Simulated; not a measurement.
**Trial structures of BeTeS: starts and ends**

The calculation used an electronic-structure code, DFT PBE, scalar-relativistic, plane waves, PAW. All cells share a 420 eV cutoff and Γ-centred k meshes spaced at most about 0.3 Å⁻¹ (about 0.25 or finer for metals, 2π included). No spin polarisation in the final relaxations.

Each guess was relaxed in cell and atoms at zero pressure, within the symmetry of its start. These are static total energies at zero pressure. Coordination counts S or Te atoms around Be (for each partner element, those within 1.25 times its shortest distance or 1.15 times the sum of covalent radii, where it is the nearest in units of that sum or under 1.3; the shortest distance is added where it exceeds 1.18 times the sum of covalent radii).

| guess | made from | start group | V start (Å³/atom) | end group | V end (Å³/atom) | coordination at the end | gap on mesh (eV) | E over the lowest end (meV/atom) |
| --- | --- | --- | --- | --- | --- | --- | --- | --- |
| 1 | SrCuSi type | P-6m2 | 25.3 | P-6m2 | 20.3 | Be 6 from 3.1 Å | 0 | 1411 |
| 2 | ZrGeSe type | P4/nmm | 19.2 | P4/nmm | 29.2 | Be 1 | 0 | 649 |
| 3 | LaCuGe type | P-6m2 | 22.9 | ? | ? | ? | ? | ? |
| 4 | MgCuAs type | P4/nmm | 20.0 | P4/nmm | 27.6 | Be 4 | 0.21 | 0 |
| 5 | random cell | P4/mmm | 22.0 | P4/mmm | 28.1 | Be 2 | 0 | 874 |

Guess 3 as it starts:

```xyz
3
Lattice="4.2898 0.0000 0.0000 -2.1449 3.7151 0.0000 0.0000 0.0000 4.3103" Properties=species:S:1:pos:R:3 pbc="T T T"
Be    2.1449    1.2384    2.1551
Te    0.0000    2.4767    2.1551
S     0.0000    0.0000    0.0000
```

Q: Predict the end of this guess and its energy over the lowest end.

A: It ends in space group P-6m2 (No. 187), with a = 4.098 Å, c = 4.287 Å, 20.8 Å³/atom and no gap. It lies 0.90 eV/atom over the lowest end, above guess 5 and below guess 1. Counting S or Te atoms around Be, this end has Be 3 and the lowest (guess 4) has Be 4. The lowest (guess 4) holds Te–Te nets (shortest 2.92 Å); in this end the shortest Te–Te distance is 4.10 Å.

```
Be Te S
1.0
     4.09805    0.00000    0.00000
    -2.04903    3.54902    0.00000
     0.00000    0.00000    4.28695
Be Te S
1 1 1
Direct
  0.66667 0.33333 0.50000
  0.33333 0.66667 0.50000
  0.00000 0.00000 0.00000
```

The zero of energy is the elements' standard structures at the same level; no fitted shifts are applied.

Q: Is the lowest end bound against the elements?

A: Yes: its formation energy is −0.454 eV/atom. Whether it is stable depends on the other phases of the system, which aren't compared here.

Weakly bound directions are ill-defined at this level, which has no dispersion term (P4/nmm at 27.6 Å³/atom, P4/nmm at 29.2 Å³/atom, P4/mmm, P-6m2 at 20.8 Å³/atom), and this can change margins and order among such cells. These runs have no spin–orbit coupling, which can matter for Te. Kohn–Sham gaps at this level usually fall short of measured ones. The missing spin–orbit coupling can work the other way here. The reference forms of S and Te are held partly by dispersion forces, which this level lacks. Cells relaxed within their symmetry can be saddle points. A lower structure may well exist outside this small set. Some candidate types were left out of the draw beforehand, so a known form may be missing.

Time and hardware: 5 of the runs behind this (PBE cell relaxation; inputs of 3 to 6 atoms) needed 55 s to 3.5 min of wall time each (median 1.7 min), on one thread of Arm Neoverse V1. Launch command: `dft run input.yaml --threads 1 --pin off --max-ram 2560MiB --backend cpu --events-out ev --progress --plain --runs-dir out`. The hosts were shared, so the times are rough. The program was a development build.
